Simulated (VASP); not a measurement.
# MgTe (P6_3/mmc) in VASP: a series of runs

The runs below take MgTe through single point, with HSE06, r2SCAN.

All numbers are computed with VASP 6.6.1; they aren't measurements. Logs are shortened: lines on timing, memory, paths and dates and some standing lists are left out, and cuts for length are marked.

## 1. The structure

Symmetry: P6_3/mmc, No. 194, hexagonal system. Conventional cell: a = 4.210 Å, b = 4.210 Å, c = 6.861 Å, α = 90.00°, β = 90.00°, γ = 120.00°. Around Mg (site symmetry -3m) lie 6 Te at 2.98 Å. Around Te (site symmetry -6m2) lie 6 Mg at 2.98 Å.

The cell was built by a generator and needn't be a form met in nature.

## 2. Single point, HSE06

The input, POSCAR:

```
MgTe
1.0
    4.2102256343      0.0000000000      0.0000000000
   -2.1051128171      3.6461623549      0.0000000000
    0.0000000000      0.0000000000      6.8610786165
Mg Te
2 2
Direct
    0.0000000000      0.0000000000      0.0000000000
    0.0000000000      0.0000000000      0.5000000000
    0.3333333333      0.6666666667      0.2500000000
    0.6666666667      0.3333333333      0.7500000000
```

The input, INCAR.step1:

```
SYSTEM = MgTe
PREC = Accurate
ENCUT = 520
EDIFF = 1E-5
ISMEAR = 0
SIGMA = 0.01
LREAL = .False.
LASPH = .True.
NELM = 100
ALGO = Normal
ISIF = 2
LWAVE = .True.
LCHARG = .False.
NBANDS = 16
GGA = PE
```

The input, INCAR.step2:

```
SYSTEM = MgTe
PREC = Accurate
ENCUT = 520
EDIFF = 1E-7
ISMEAR = 0
SIGMA = 0.01
LREAL = .False.
LASPH = .True.
NELM = 100
ALGO = Normal
ISIF = 2
LWAVE = .False.
LCHARG = .False.
GGA = PE
LHFCALC = .True.
HFSCREEN = 0.2079
PRECFOCK = Normal
NBANDS = 16
ISTART = 1
```

The input, KPOINTS:

```
regular mesh
0
Gamma
  6 6 2
  0 0 0
```

Potentials or basis: VASP PAW PBE potentials, release 64 (Mg, Te).

Run with:

```sh
> cat potpaw_PBE.64/Mg/POTCAR potpaw_PBE.64/Te/POTCAR > POTCAR
> cp INCAR.step1 INCAR
> mpirun -np 1 vasp_std > vasp.out
> cp INCAR.step2 INCAR
> mpirun -np 1 vasp_std > vasp.out
```

OUTCAR:

```text
SYSTEM = MgTe
   PREC = Accurate
   ENCUT = 520
   EDIFF = 1E-7
   ISMEAR = 0
   LREAL = .False.
   LASPH = .True.
   NELM = 100
   ISIF = 2
   GGA = PE
   LHFCALC = .True.
   HFSCREEN = 0.2079
   PRECFOCK = Normal
   ISTART = 1

 ion  position               nearest neighbor table
   1  0.000  0.000  0.000-   3 2.98   4 2.98   3 2.98   4 2.98   4 2.98   3 2.98   2 3.43   2 3.43

   2  0.000  0.000  0.500-   3 2.98   4 2.98   3 2.98   4 2.98   4 2.98   3 2.98   1 3.43   1 3.43

   3  0.333  0.667  0.250-   1 2.98   2 2.98   1 2.98   2 2.98   1 2.98   2 2.98
   4  0.667  0.333  0.750-   1 2.98   2 2.98   1 2.98   2 2.98   1 2.98   2 2.98

  LATTYP: Found a hexagonal cell.
 ALAT       =     4.2102256343
 C/A-ratio  =     1.6296225458

  Lattice vectors:

 A1 = (   4.2102256343,   0.0000000000,   0.0000000000)
 A2 = (  -2.1051128171,   3.6461623549,   0.0000000000)
 A3 = (   0.0000000000,   0.0000000000,   6.8610786165)

Analysis of symmetry for initial positions (statically):
=====================================================================
 Subroutine PRICEL returns:
 Original cell was already a primitive cell.

 Routine SETGRP: Setting up the symmetry group for a
 hexagonal supercell.

 Subroutine GETGRP returns: Found 24 space group operations
 (whereof 12 operations were pure point group operations)
 out of a pool of 24 trial point group operations.

The static configuration has the point symmetry D_3d.
 The point group associated with its full space group is D_6h.

Analysis of symmetry for dynamics (positions and initial velocities):
=====================================================================
 Subroutine PRICEL returns:
 Original cell was already a primitive cell.

 Routine SETGRP: Setting up the symmetry group for a
 hexagonal supercell.

 Subroutine GETGRP returns: Found 24 space group operations
 (whereof 12 operations were pure point group operations)
 out of a pool of 24 trial point group operations.

The dynamic configuration has the point symmetry D_3d.
 The point group associated with its full space group is D_6h.

 Subroutine INISYM returns: Found 24 space group operations
 (whereof 12 operations are pure point group operations),
 and found     1 'primitive' translations

----------------------------------------------------------------------------------------

                                     Primitive cell

  volume of cell :     105.3256

  direct lattice vectors                    reciprocal lattice vectors
     4.210225634  0.000000000  0.000000000     0.237516962  0.137130482  0.000000000
    -2.105112817  3.646162355  0.000000000     0.000000000  0.274260963  0.000000000
     0.000000000  0.000000000  6.861078617     0.000000000  0.000000000  0.145749678

  length of vectors
     4.210225634  4.210225634  6.861078617     0.274260963  0.274260963  0.145749678

  position of ions in fractional coordinates (direct lattice)
     0.000000000  0.000000000  0.000000000
     0.000000000  0.000000000  0.500000000
     0.333333333  0.666666667  0.250000000
     0.666666667  0.333333333  0.750000000

  ion indices of the primitive-cell ions
   primitive index   ion index
                 1           1
                 2           2
                 3           3
                 4           4

----------------------------------------------------------------------------------------

 KPOINTS: regular mesh

Automatic generation of k-mesh.
 Grid dimensions read from file:
 generate k-points for:    6    6    2

 Generating k-lattice:

  Cartesian coordinates                     Fractional coordinates (reciprocal lattice)
     0.039586160  0.022855080  0.000000000     0.166666667  0.000000000  0.000000000
     0.000000000  0.045710161  0.000000000     0.000000000  0.166666667  0.000000000
     0.000000000  0.000000000  0.072874839     0.000000000  0.000000000  0.500000000

  Length of vectors
     0.045710161  0.045710161  0.072874839

  Shift w.r.t. Gamma in fractional coordinates (k-lattice)
     0.000000000  0.000000000  0.000000000

 Subroutine IBZKPT returns following result:
 ===========================================

 Found     14 irreducible k-points:

 Following reciprocal coordinates:
            Coordinates               Weight
  0.000000  0.000000  0.000000      1.000000
  0.166667  0.000000  0.000000      6.000000
  0.333333  0.000000  0.000000      6.000000
  0.500000  0.000000  0.000000      3.000000
  0.166667  0.166667  0.000000      6.000000
  0.333333  0.166667  0.000000     12.000000
  0.333333  0.333333  0.000000      2.000000
  0.000000  0.000000  0.500000      1.000000
  0.166667  0.000000  0.500000      6.000000
  0.333333  0.000000  0.500000      6.000000
  0.500000  0.000000  0.500000      3.000000
  0.166667  0.166667  0.500000      6.000000
  0.333333  0.166667  0.500000     12.000000
  0.333333  0.333333  0.500000      2.000000
   k-points           NKPTS =     14   k-points in BZ     NKDIM =     72   number of bands    NBANDS=     16
   number of dos      NEDOS =    301   number of ions     NIONS =      4
   total plane-waves  NPLWV =  55296
   dimension x,y,z NGX =    32 NGY =   32 NGZ =   54
   dimension x,y,z NGXF=    64 NGYF=   64 NGZF=  108
   ions per type =               2   2
   NGX,Y,Z   is equivalent  to a cutoff of  12.64, 12.64, 13.08 a.u.
   NGXF,Y,Z  is equivalent  to a cutoff of  25.27, 25.27, 26.17 a.u.
 SYSTEM =  MgTe
   PREC   = accura    normal or accurate (medium, high low for compatibility)
   ISTART =      1    job   : 0-new  1-cont  2-samecut
   ICHARG =      0    charge: 1-file 2-atom 10-const
   ISPIN  =      1    spin polarized calculation?
   LNONCOLLINEAR =      F non collinear calculations
   LSORBIT =      F    spin-orbit coupling
   LASPH  =      T    aspherical Exc in radial PAW
   ENCUT  =  520.0 eV  38.22 Ry    6.18 a.u.   7.83  7.83 12.76*2*pi/ulx,y,z
   NELM   =    100;   NELMIN=  2; NELMDL=  0     # of ELM steps
   EDIFF  = 0.1E-06   stopping-criterion for ELM
   LREAL  =      F    real-space projection
   EDIFFG = 0.1E-05   stopping-criterion for IOM
   NSW    =      0    number of steps for IOM
   IBRION =     -1    ionic relax: 0-MD 1-quasi-New 2-CG
   NFREE  =      0    steps in history (QN), initial steepest desc. (CG)
   ISIF   =      2    stress and relaxation
   ISYM   =      3    0-nonsym 1-usesym 2-fastsym
   POTIM  = 0.5000    time-step for ionic-motion
   TEBEG  =    0.0;   TEEND  =   0.0 temperature during run
   PSTRESS=    0.0 pullay stress
   NELECT =      16.0000    total number of electrons
   NUPDOWN=      -1.0000    fix difference up-down
   EMIN   =  10.00;   EMAX   =-10.00  energy-range for DOS
   EFERMI =   0.00;   METHOD = LEGACY
   ISMEAR =     0;   SIGMA  =   0.01  broadening in eV -4-tet -1-fermi 0-gaus
   EFERMI_NEDOS =   21; number of points for ismear=-14 and -15
   IALGO  =     38    algorithm
   IMIX   =      1    mixing-type and parameters
     AMIX     =   0.40;   BMIX     =  1.00
     AMIX_MAG =   1.60;   BMIX_MAG =  1.00
  volume/ion in A,a.u.               =      26.33       177.69
  Fermi-wavevector in a.u.,A,eV,Ry     =   0.873515  1.650703 10.381626  0.763028
  Thomas-Fermi vector in A             =   1.992916
   LORBIT       =      0    0 simple, 1 ext, 2 COOP (PROOUT), +10 PAW based schemes
   GGA     = PE    functional components
   LHFCALC =     T    Hartree Fock is set to
   PRECFOCK=normal    Normal, Fast or Accurate (Low or Medium for compatibility)
   ENCUT4O =  -1.0   cutoff for four orbital integrals eV
   NKREDX  =     1    reduce k-point grid by
   NKREDY  =     1    reduce k-point grid by
   NKREDZ  =     1    reduce k-point grid by
   AEXX    =    0.2500 exact exchange contribution
   HFSCREEN=    0.2079 screening length (either q_TF or 0.3 A-1)
   HFSCREENC=   0.2079 screening length for correlation (either q_TF or 0.3 A-1)
   ENCUTFOCK=  -1.0 apply spherical cutoff to Coloumb kernel
   IVDW    =     0    specifies the selected vdW correction
   LEPSILON=     F    determine dielectric tensor
   LRPA    =     F    only Hartree local field effects (RPA)
 non-spin polarized calculation
 Gauss-broadening in eV      SIGMA  =   0.01
  energy-cutoff  :      520.00
  volume of cell :      105.33
 maximum number of plane-waves:      2852
 NGX is ok and might be reduce to    32
  NGX = 24; NGY = 24; NGZ = 40

 number of electron      16.0000000 magnetization

 Free energy of the ion-electron system (eV)
  ---------------------------------------------------
  ext. energy  EPLUGINS =         0.00000000
  ---------------------------------------------------
  free energy    TOTEN  =       -14.91209483 eV

  energy without entropy =      -14.91209483  energy(sigma->0) =      -14.91209483

 E-fermi :   4.2057     XC(G=0):  -7.5624

 val. band max:        4.1025696884   @ k =   0.0000   0.0000   0.0000
 cond. band min:       5.5812602178   @ k =   0.3333   0.3333   0.0000
 fundamental gap:      1.4786905294
 Fermi energy:         4.2057244864

 k-point     1 :       0.0000    0.0000    0.0000
  band No.  band energies     occupation
      1      -8.4441      2.00000
      2      -7.1726      2.00000
      3      -1.2291      2.00000
      4       3.4829      2.00000
      5       3.4829      2.00000
      6       3.9402      2.00000
[... 8 lines left out ...]
     15      11.3466      0.00000
     16      11.6687      0.00000

 k-point     2 :       0.1667    0.0000    0.0000
  band No.  band energies     occupation
      1      -8.2193      2.00000
      2      -7.0469      2.00000
      3      -0.9086      2.00000
      4       1.8681      2.00000
      5       2.6093      2.00000
      6       2.9466      2.00000
[... 8 lines left out ...]
     15      10.9828      0.00000
     16      11.5043      0.00000
[... 197 lines left out ...]
      5       1.3467      2.00000
      6       1.3467      2.00000
[... 8 lines left out ...]
     15      12.8545      0.00000
     16      12.8545      0.00000

 k-point    14 :       0.3333    0.3333    0.5000
  band No.  band energies     occupation
      1      -6.8536      2.00000
      2      -6.8536      2.00000
      3      -0.1536      2.00000
      4      -0.1536      2.00000
      5       0.1717      2.00000
      6       0.1717      2.00000
[... 8 lines left out ...]
     15      12.6741      0.00000
     16      12.6741      0.00000

------------------------ aborting loop because EDIFF is reached ----------------------------------------

  FORCE on cell =-STRESS in cart. coord.  units (eV):
  Direction    XX          YY          ZZ          XY          YZ          ZX
  --------------------------------------------------------------------------------------
  -------------------------------------------------------------------------------------
  Total       -0.4413987     -0.4413987     -0.5251075     -0.0000000      0.0000000     -0.0000000
  in kB       -6.7144094     -6.7144094     -7.9877609     -0.0000000      0.0000000     -0.0000000
  external PRESSURE =      -7.1388599 kB  Pullay stress =       0.0000000 kB

 VOLUME and BASIS-vectors are now :
 -----------------------------------------------------------------------------
  energy-cutoff  :      520.00
  volume of cell :      105.33
      direct lattice vectors                 reciprocal lattice vectors
     4.210225634  0.000000000  0.000000000     0.237516962  0.137130482  0.000000000
    -2.105112817  3.646162355  0.000000000     0.000000000  0.274260963  0.000000000
     0.000000000  0.000000000  6.861078617     0.000000000  0.000000000  0.145749678

 POSITION                                       TOTAL-FORCE (eV/Angst)
 -----------------------------------------------------------------------------------
      0.00000      0.00000      0.00000         0.000000     -0.000000      0.000000
      0.00000      0.00000      3.43054         0.000000     -0.000000      0.000000
     -0.00000      2.43077      1.71527        -0.000000     -0.000000      0.000000
      2.10511      1.21539      5.14581         0.000000      0.000000     -0.000000
 -----------------------------------------------------------------------------------
    total drift:                                0.000004      0.000003     -0.000829

  FREE ENERGIE OF THE ION-ELECTRON SYSTEM (eV)
  ---------------------------------------------------
  free  energy   TOTEN  =       -14.9120948315 eV

  energy  without entropy=      -14.9120948315  energy(sigma->0) =      -14.91209483
```

Wall time 53 min (1 thread of Intel Xeon Platinum 8175M at 2.50GHz (Skylake/Cascade Lake), shared host); peak memory 0.35 GiB.

Results:

| Quantity | Value |
| --- | --- |
| Free energy | -14.9121 eV |
| Pressure | -0.7 GPa |
| Band gap on the k mesh | 1.48 eV, indirect (least direct gap 2.57 eV) |

Levels at points of the mesh, in eV from the valence-band top:
```
           k point  band 4  band 5  band 6  band 7  band 8  band 9  band 10  band 11  band 12  band 13
(0.00, 0.00, 0.00)   -0.62   -0.62   -0.16   -0.16    0.00    2.57     3.66     5.93     6.20     6.20
(0.50, 0.00, 0.00)   -3.88   -3.15   -2.05   -1.98   -0.63    2.96     3.11     4.00     5.22     7.51
(0.00, 0.00, 0.50)   -3.21   -0.38   -0.38   -0.38   -0.38    3.70     3.70     5.83     5.83     5.83
(0.50, 0.00, 0.50)   -4.99   -1.61   -1.61   -1.46   -1.46    2.80     2.80     4.37     4.37     7.44
```

Caveat: the k mesh is coarse (spacing up to 0.46 Å⁻¹), so the values aren't converged, least of all with exact exchange; the PAW data sets were made with another functional, which shifts forces and pressure a little; spin-orbit coupling is left out, which moves the levels of the heavy elements. A k mesh can miss the band edges.

[end of part 1 of 2]
